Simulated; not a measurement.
The cell is SnSe2 as a 1T monolayer; cell and atoms were relaxed with r2SCAN. The sheet's in-plane cell has a = 3.835 Å, b = 3.835 Å (γ = 120.0°), and its outermost atoms lie 3.15 Å apart along the normal. Around Sn lie 6 Se at 2.72 Å; around Se lie 3 Sn at 2.72 Å.

The questions ask for values computed with an electronic-structure code on this geometry. No spin polarisation. The prototype was imposed, so other structures may be more stable.

Given (12×12×1 mesh): PBE gives an indirect gap of 0.85 eV, from Γ–M (0.30 of the way from Γ) to M; the least direct gap is 1.17 eV at M.

(1) How does the gap change from PBE to LDA (12×12×1)?

(2) How does the gap change from PBE to r2SCAN (12×12×1)?

(3) Estimate the gap with r2SCANh on 6×6×1.

(4) How does the gap change from PBE to HSE06 (6×6×1)?

## Answers

(1) The LDA gap is indirect, 0.71 eV (Γ–M (0.26 of the way from Γ) to M), below the direct gap of 1.03 eV at M. The gap differs by -0.14 eV from PBE's.

(2) With r2SCAN the valence top lies at Γ–M (0.26 of the way from Γ) and the conduction bottom at M, 1.13 eV higher; the smallest vertical gap, at M, is 1.46 eV. The gap differs by +0.28 eV from PBE's.

(3) The r2SCANh gap is indirect, 1.60 eV (Γ–M (0.26 of the way from Γ) to M), below the direct gap of 1.95 eV at M. The gap differs by +0.75 eV from PBE's.

(4) HSE06 gives an indirect gap of 1.49 eV, from Γ–M (0.26 of the way from Γ) to M; the least direct gap is 1.84 eV at M. The gap differs by +0.64 eV from PBE's.

Spin-orbit coupling is left out, which matters wherever the heavy atoms make up the band edges.

Where an edge lies off the special points, it is a point of the mesh or the k point where a search put PBE's edge or least direct gap, reused for the other functionals, whose own edges may lie a little apart; PBE's own value is read along its path and can be a few hundredths of an eV high.

The meshes of the hybrids are coarse, so their gaps aren't converged to the digits shown.

Timing: 7 timed runs behind this (inputs of 3 atoms) took 7.2 to 87 s of wall time each (median 36 s), on 2 threads of AMD EPYC 7R13 (Zen 3), plus one NVIDIA H100 GPU for 4 of the runs. Of these: LDA single point, 7.2 s on 2 threads; r2SCAN single point, 20 s on 2 threads; r2SCAN relaxation, 46 s on one NVIDIA H100 GPU, with 2 threads; r2SCANh single point, 87 s on one NVIDIA H100 GPU, with 2 threads. Each time covers all that its run computed. The hosts were shared, and the program was a development build.
